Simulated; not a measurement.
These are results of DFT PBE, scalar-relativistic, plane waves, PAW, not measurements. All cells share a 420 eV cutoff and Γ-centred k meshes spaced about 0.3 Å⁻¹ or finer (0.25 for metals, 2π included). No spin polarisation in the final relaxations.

Temperature and zero-point effects are left out. All come from trial cells, and lower structures may exist.

Question: Which of these relaxed structures of Si2As3 is the lowest in energy?
A.

```
Si As
1.0
     3.67991    0.00000    0.00000
    -1.83995    3.18689    0.00000
     0.00000    0.00000   22.71643
Si As
4 6
Direct
  0.00000 0.00000 0.74629
  0.00000 0.00000 0.64222
  0.00000 0.00000 0.25371
  0.00000 0.00000 0.35778
  0.33333 0.66667 0.03019
  0.66667 0.33333 0.96981
  0.33333 0.66667 0.79499
  0.33333 0.66667 0.59354
  0.66667 0.33333 0.20501
  0.66667 0.33333 0.40646
```

B.

```
Si As
1.0
     1.84828    1.06711    7.89251
    -1.84828    1.06711    7.89251
     0.00000   -2.13422    7.89251
Si As
2 3
Direct
  0.40149 0.40149 0.40149
  0.59851 0.59851 0.59851
  0.78840 0.78840 0.78840
  0.21160 0.21160 0.21160
  0.00000 0.00000 0.00000
```

C.

```
Si As
1.0
    -1.80567    5.71509    2.80701
     1.80567   -5.71509    2.80701
     1.80567    5.71509   -2.80701
Si As
2 3
Direct
  0.65791 0.99093 0.66698
  0.32394 0.99093 0.33302
  0.61430 0.76647 0.84783
  0.91864 0.76647 0.15217
  0.23521 0.73521 0.50000
```

Answer: A. It has space group P-3m1 (No. 164); the next, C, with space group Imm2 (No. 44), lies 114 meV/atom higher. Counting As atoms around Si (those within 1.25 times the shortest such distance or 1.15 times the sum of covalent radii, 1.27 where that leaves under three), the lowest has Si 3 and the next has Si 4. The lowest holds Si–Si pairs (shortest 2.36 Å) and As–As nets (shortest 2.53 Å); in the next the shortest Si–Si distance is 3.61 Å and the shortest As–As distance is 3.48 Å.

No dispersion correction is applied, so the spacing and binding between layers, chains or molecules are poorly described (P-3m1), and this can change margins and order among such cells. In Imm2, R-3m an odd number of electrons in the primitive cell allows no gap without spin; a larger cell or a magnetic state could open one. A magnetic state wasn't ruled out in cells without spin, among them Imm2, R-3m. With atoms moved at random, P-3m1 came back. Without a clear test, and held by symmetry: Imm2 and R-3m. Some types were kept out of the candidates beforehand, so the set may lack a known form.

Time and hardware: 6 of the runs behind this (PBE cell relaxation; inputs of 5 to 10 atoms) needed 39 s to 10 min of wall time each (median 96 s), on one thread of Intel Xeon at 2.5 GHz (Skylake/Cascade Lake). Launch command: `dft run input.yaml --threads 1 --pin off --max-ram 2560MiB --backend cpu --events-out ev --progress --plain --runs-dir out`. The hosts were shared, so the times are rough. The program was a development build.
